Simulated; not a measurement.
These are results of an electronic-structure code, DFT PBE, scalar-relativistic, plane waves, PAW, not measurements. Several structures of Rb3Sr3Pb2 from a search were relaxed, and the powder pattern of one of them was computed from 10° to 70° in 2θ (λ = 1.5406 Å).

Cu Kα1 powder pattern (kinematic, no thermal factors).
2θ (°) (relative intensity): 14.02 (8), 14.61 (7), 16.64 (4), 17.14 (4), 17.89 (2), 20.30 (7), 22.21 (4), 22.80 (2), 23.18 (2), 26.98 (4), 27.19 (100), 28.26 (27), 29.46 (25), 30.53 (6), 30.82 (6), 31.95 (2), 32.77 (2), 33.24 (1), 34.00 (9), 34.03 (1), 36.24 (6), 36.86 (1), 37.58 (1), 39.47 (3), 40.38 (3), 41.28 (20), 42.30 (5), 42.94 (5), 45.76 (1), 46.58 (6), 47.38 (6), 48.10 (2), 48.29 (3), 49.37 (19), 50.01 (3), 50.54 (4), 50.89 (18), 51.47 (1), 53.12 (1), 53.80 (3), 54.66 (2), 55.23 (2), 55.37 (2), 56.09 (7), 56.90 (3), 57.42 (3), 58.45 (4), 59.84 (2), 60.42 (2), 61.14 (3), 61.25 (2), 63.31 (2), 64.57 (1), 65.60 (1), 66.01 (1), 66.08 (1), 66.60 (2), 66.80 (5), 66.89 (8), 67.54 (1), 67.86 (2), 68.69 (4), 69.88 (1)

Question: Which structure gives it?
A.

```
Rb Sr Pb
1.0
     8.18730    0.00000    0.00000
    -4.09365    7.09041    0.00000
     0.00000    0.00000    6.29586
Rb Sr Pb
3 3 2
Direct
  0.97547 0.48773 0.50000
  0.51227 0.48773 0.50000
  0.51227 0.02453 0.50000
  0.69102 0.84551 0.00000
  0.15449 0.84551 0.00000
  0.15449 0.30898 0.00000
  0.00000 0.00000 0.50000
  0.66667 0.33333 0.00000
```

B.

```
Rb Sr Pb
1.0
     6.05814    0.00000    0.00000
     0.00000    6.31078    0.00000
     0.00000    0.00000    9.90579
Rb Sr Pb
3 3 2
Direct
  0.50000 0.50000 0.25028
  0.50000 0.50000 0.74972
  0.00000 0.50000 0.50000
  0.00000 0.50000 0.00000
  0.50000 0.00000 0.50000
  0.50000 0.00000 0.00000
  0.00000 0.00000 0.19776
  0.00000 0.00000 0.80224
```

C.

```
Rb Sr Pb
1.0
     7.82229    0.00000    0.00000
    -3.91115    6.77430    0.00000
     0.00000    0.00000    7.99393
Rb Sr Pb
3 3 2
Direct
  0.44387 0.00000 0.50000
  0.00000 0.44387 0.50000
  0.55613 0.55613 0.50000
  0.68575 0.00000 0.00000
  0.00000 0.68575 0.00000
  0.31425 0.31425 0.00000
  0.00000 0.00000 0.69666
  0.00000 0.00000 0.30334
```

Answer: B. Its strongest line, at 2θ = 27.19°, has d = λ/(2 sin θ) = 3.277 Å and is the (1 1 2) reflection of the conventional Pmmm cell with a = 6.058 Å, b = 6.311 Å, c = 9.906 Å. The others have their strongest lines at 13.1° (P-62m); 28.9° (P-6m2). In energy it lies 43 meV/atom above the lowest of those shown.

These are computed cells and needn't be stable.

Timing: 3 of the runs behind this (PBE cell relaxation; inputs of 8 atoms) took 6 to 7.7 min of wall time each, on one thread of Arm Neoverse V2. Launch command: `dft run input.yaml --threads 1 --pin off --max-ram 2560MiB --backend cpu --events-out ev --progress --plain --runs-dir out`. The hosts were shared, and the program was a development build.
